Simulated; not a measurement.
# LaSb: the cell at several levels of theory

The task here is to estimate one member of a computed series from the others.

Program: an electronic-structure code. PAW datasets, plane waves, zero pressure. Computed at 0 K without zero-point motion; spin polarisation is off.

**The structure to begin with**

This is the cell as the run starts from it, not yet at rest; its lengths are not the crystal's.

It is cubic, Fm-3m (No. 225); conventional cell a = 7.221 Å, 47.07 Å³ an atom. Around La lie 6 Sb at 3.61 Å; around Sb lie 6 La at 3.61 Å.

Coordinates:

```xyz
2
Lattice="0.0000 3.6107 3.6107 3.6107 0.0000 3.6107 3.6107 3.6107 0.0000" Properties=species:S:1:pos:R:3 pbc="T T T"
La    0.0000    0.0000    0.0000
Sb    3.6107    3.6107    3.6107
```

Set-up of the first run:

input.yaml

```yaml
crystal:
  lattice:
    - [0.0, 3.610715, 3.610715]
    - [3.610715, 0.0, 3.610715]
    - [3.610715, 3.610715, 0.0]
  atoms:
    - { symbol: La, position: [0.0, 0.0, 0.0] }
    - { symbol: Sb, position: [0.5, 0.5, 0.5] }
kpoints:
  mp_grid: { grid: [6, 6, 6] }
hamiltonian:
  xc: pbe
scf:
  occupations: { method: fermi_dirac, width: 0.02 }
relax:
  f_tol: 0.005
  cell: {}
```

Command:

```sh
dft run input.yaml --threads 4 --pin off --max-ram 7372MiB --backend cpu --events-out ev --progress --plain --runs-dir out
```

Steps of the session up to this table: Relaxation with PBE; r2SCAN: cell and atoms; Relaxation with PBEsol; LDA: cell and atoms; Relaxing with HSE06.

One table of the session follows, with a row left open; its other results are not shown here.

| level | a (Å) | volume (Å³/atom) |
| --- | --- | --- |
| PBE | 6.553 | 35.169 |
| r2SCAN | 6.563 | 35.332 |
| PBEsol | 6.457 | 33.658 |
| LDA | ? | ? |
| HSE06 | 6.533 | 34.848 |

Q: Estimate the row for LDA from the others.

**Answer.** a (Å): 6.406; volume (Å³/atom): 32.861. In the column «a (Å)» it is the lowest.

In words: From the start to the first minimum the volume moved by -25.3 %. The volume runs from LDA (least) to r2SCAN (most), a spread of 7.5 %, or 2.4 % in length if all axes shared it alike. LDA's volume lies 6.6 % below PBE's. The meshes differ: PBE 6×6×6, r2SCAN 6×6×6, PBEsol 6×6×6, LDA 6×6×6, HSE06 4×4×4.

Limits of these values: Warnings in the runs' records: filled band counts differ across k points.

Wall-clock times with 2 atoms in the input: LDA relaxation, 1.8 s; PBEsol relaxation, 1.8 s; PBE relaxation, 2.5 s; r2SCAN relaxation, 3.4 s; HSE06 relaxation, 23 s. They ran on 4 threads of Arm Neoverse V2. This isn't a like-for-like benchmark. The hosts were shared, so the times are rough. The program was a development build.
